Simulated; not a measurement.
Level of theory: DFT PBE, scalar-relativistic, plane waves, PAW. Cutoff 420 eV, Γ-centred meshes of about 0.25 Å⁻¹ or finer for metals and 0.3 Å⁻¹ for insulators (2π included), Gaussian smearing. No spin polarisation.

Temperature and zero-point effects are left out.

Compare these two cells of Ag₃BiAs, each relaxed at this level.

A.

```
Ag Bi As
1.0
     2.65716   -3.60183    0.00000
     2.65716    3.60183    0.00000
    -1.94526    0.00000    5.97940
Ag Bi As
3 1 1
Direct
  0.06927 0.93073 0.50000
  0.33786 0.56593 0.76566
  0.43407 0.66214 0.23434
  0.02485 0.97515 0.00000
  0.66721 0.33279 0.50000
```

B.

```
Ag Bi As
1.0
     0.00000    4.45735    4.46354
     2.96288    0.00000    4.46354
     2.96288    4.45735    0.00000
Ag Bi As
3 1 1
Direct
  0.13464 0.13464 0.36536
  0.63464 0.63464 0.86536
  0.98101 0.98101 0.01899
  0.31083 0.31083 0.68917
  0.68912 0.68912 0.31088
```

Question: Which form is favoured at zero pressure, and by what margin per atom?

Answer: A is lower, by 32 meV/atom. A has space group C2 (No. 5), 22.9 Å³/atom and no gap on its mesh; B has space group Fmm2 (No. 42), 23.6 Å³/atom and no gap. Counting Ag or Bi atoms around As (for each partner element, those within 1.25 times its shortest distance or 1.15 times the sum of covalent radii, where it is the nearest in units of that sum or under 1.3; a plus sign parts groups by distance over the sum of covalent radii), A has As 7 and B has As 5+3. Even the lower one lies +0.13 eV/atom against the reference forms of the elements (uncorrected), so neither is stable at this level. Both come from trial cells of a structure search, whose lowest cell (I4mm, 23.3 Å³/atom) lies 19 meV/atom below the lower of the two.

These runs have no spin–orbit coupling, which can matter for Bi. With atoms moved at random, A came back. B had no clear such test and can be a saddle point. Some candidate types were left out of the draw beforehand, so a known form may be missing.

Time and hardware: 3 of the runs behind this (PBE cell relaxation; inputs of 5 atoms) needed 91 s to 3 min of wall time each, on one thread of AMD EPYC 9R45 (Zen 5). Launch command: `dft run input.yaml --threads 1 --pin off --max-ram 2560MiB --backend cpu --events-out ev --progress --plain --runs-dir out`. The hosts were shared, and the program was a development build.
